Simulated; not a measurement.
The calculation used DFT PBE, scalar-relativistic, plane waves, PAW. All cells share a 420 eV cutoff and Γ-centred k meshes spaced at most about 0.3 Å⁻¹ (about 0.25 or finer for metals, 2π included). No spin polarisation.

These are static total energies at zero pressure.

Two forms of Si₃B₅ were relaxed alike.

1.

```
CELL_PARAMETERS angstrom
3.18006 0.00000 0.00000
0.00000 3.18006 0.00000
0.00000 0.00000 9.08487
ATOMIC_POSITIONS crystal
Si 0.00000 0.00000 0.00000
Si 0.50000 0.00000 0.19366
Si 0.00000 0.50000 0.80634
B 0.50000 0.50000 0.67254
B 0.50000 0.50000 0.32746
B 0.00000 0.50000 0.39747
B 0.00000 0.00000 0.50000
B 0.50000 0.00000 0.60253
```

2.

```
CELL_PARAMETERS angstrom
2.16279 -2.59154 0.00000
2.16279 2.59154 0.00000
-2.03355 0.00000 7.76179
ATOMIC_POSITIONS crystal
Si 0.49683 0.50317 0.50000
Si 0.61855 0.09622 0.71096
Si 0.90378 0.38145 0.28904
B 0.72283 0.81028 0.14513
B 0.18972 0.27717 0.85488
B 0.41113 0.82147 0.92727
B 0.97777 0.02223 0.00000
B 0.17853 0.58888 0.07273
```

Question: Which is lower in energy, and by how much?

Answer: Cell 2 is lower, by 275 meV/atom. Cell 1 has space group P-4m2 (No. 115), 11.5 Å³/atom and no gap on its mesh; cell 2 has space group C2 (No. 5), 10.9 Å³/atom and no gap. Counting B atoms around Si (those within 1.25 times the shortest such distance or 1.15 times the sum of covalent radii, 1.27 where that leaves under three; a plus sign parts nearer from farther groups; the shortest distance is added where it exceeds 1.18 times the sum of covalent radii; a slash parts the counts of unlike sites), cell 1 has Si 2/12+2 from 3.7 Å and cell 2 has Si 3+1/14 from 3.3 Å. Cell 1 and cell 2 both hold Si–Si nets and B–B nets. The denser one is the lower, and pressure would at first widen the difference. Even the lower one lies +0.29 eV/atom against the reference forms of the elements (uncorrected), so neither is stable at this level. In cell 1, Si on a site of symmetry -4m2 is surrounded by 4 Si at 2.37 Å; Si on a site of symmetry 2mm has 2 B at 2.00 Å and 2 Si at 2.37 Å; B on a site of symmetry 2mm has 2 B at 1.71 Å and 2 Si at 2.00 Å; 2 more sites not described. In cell 2, Si on a site of symmetry 2 is surrounded by 4 Si at 2.33–2.38 Å; Si on a site of symmetry 1 is surrounded by 2 B at 2.01–2.11 Å, 1 B at 2.25 Å, 2 Si at 2.33–2.38 Å and 1 B at 2.51 Å; B on a site of symmetry 1 has 4 B at 1.73–1.96 Å and 2 Si at 2.01–2.11 Å; 2 more sites not described. Origin: cell 1, invented; cell 2, invented, then shaken at random and relaxed again.

Cells relaxed within their symmetry can be saddle points.
